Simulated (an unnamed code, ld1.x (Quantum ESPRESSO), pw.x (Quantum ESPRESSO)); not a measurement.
What a changed setting does to a pw.x run (diamond Al)

Potential: norm-conserving Troullier–Martins (Kleinman–Bylander form), ld1.x (Quantum ESPRESSO) 7.5, PBEsol; core [Ne], reference 3s2 3p1; waves: 3p (bound): rc 2.70 bohr; 3d channel at 0.4 Ry: rc 2.20 bohr; 3s (bound): rc 1.40 bohr; local part: the s channel; core correction: Bessel-smoothed model core inside 1.25 bohr.

The reference run (k-mesh 8³, cutoffs 85/340 Ry, Fermi–Dirac 0.01 Ry, mixing_beta 0.4, conv_thr 1e-9, no spin) gives -0.35 GPa at 26.969 Å³/atom, where all-electron LAPW gives 0.01 GPa. This run, with its own iteration cap, changes tot_charge to -2, a wrong or extreme entry chosen on purpose.

```
&control
  calculation='scf', prefix='x', pseudo_dir='./', outdir='./tmp', tstress=.true., disk_io='none'
/
&system
  ibrav=0, nat=2, ntyp=1, ecutwfc=85, ecutrho=340, nbnd=10,
  occupations='smearing', smearing='fd', degauss=0.01, tot_charge=-2
/
&electrons
  conv_thr=1e-09, mixing_beta=0.4, electron_maxstep=70
/
ATOMIC_SPECIES
Al 1.0 Al.UPF
CELL_PARAMETERS angstrom
  0.00000000 2.99885141 2.99885141
  2.99885141 0.00000000 2.99885141
  2.99885141 2.99885141 0.00000000
ATOMIC_POSITIONS crystal
Al 0.0000 0.0000 0.0000
Al 0.2500 0.2500 0.2500
K_POINTS automatic
8 8 8 0 0 0
```

```bash
pw.x < Al.scf.in > Al.scf.out
```

Problem. How does the run end?

Solution. It converges in 7 iterations; the free energy moves by +3.41 eV/atom and the pressure by +40.63 GPa. The cell is charged against a uniform background, so energy and pressure depend on the zero of the potential and are not those of the crystal.

```
Message from routine setup:
     using ibrav=0 with symmetry is DISCOURAGED, use correct ibrav instead
     lattice parameter (alat)  =       8.0144  a.u.
     unit-cell volume          =     363.9917 (a.u.)^3
     number of electrons       =         8.00
     number of Kohn-Sham states=           10
     kinetic-energy cutoff     =      85.0000  Ry
     charge density cutoff     =     340.0000  Ry
     scf convergence threshold =      1.0E-09
     Exchange-correlation= PBESOL
     number of k points=    29  Fermi-Dirac smearing, width (Ry)=  0.0100
     iteration #  1     ecut=    85.00 Ry     beta= 0.40
     total energy              =     -19.61293380 Ry
     estimated scf accuracy    <       0.02493270 Ry
     iteration #  2     ecut=    85.00 Ry     beta= 0.40
     total energy              =     -19.61075698 Ry
     estimated scf accuracy    <       0.00722495 Ry
     iteration #  3     ecut=    85.00 Ry     beta= 0.40
     total energy              =     -19.61114881 Ry
     estimated scf accuracy    <       0.00034969 Ry
     iteration #  4     ecut=    85.00 Ry     beta= 0.40
     total energy              =     -19.61120045 Ry
     estimated scf accuracy    <       0.00000254 Ry
     iteration #  5     ecut=    85.00 Ry     beta= 0.40
     total energy              =     -19.61120222 Ry
     estimated scf accuracy    <       0.00000048 Ry
     iteration #  6     ecut=    85.00 Ry     beta= 0.40
     total energy              =     -19.61120223 Ry
     estimated scf accuracy    <       0.00000008 Ry
     iteration #  7     ecut=    85.00 Ry     beta= 0.40
     the Fermi energy is     4.3123 ev
!    total energy              =     -19.61120224 Ry
     estimated scf accuracy    <          9.4E-10 Ry
     smearing contrib. (-TS)   =      -0.00285497 Ry
     The total energy is F=E-TS. E is the sum of the following terms:
     one-electron contribution =       4.82878538 Ry
     hartree contribution      =       0.55986898 Ry
     xc contribution           =     -16.44201394 Ry
     ewald contribution        =      -8.55498769 Ry
     convergence has been achieved in   7 iterations
          total   stress  (Ry/bohr**3)                   (kbar)     P=      402.72
     Message from routine punch:
     Nothing written, as per user request (disk_io='none')
```

The run took about 18 s on one core of a shared host (Neoverse-V1, 32 threads, 247 GiB, load 26).
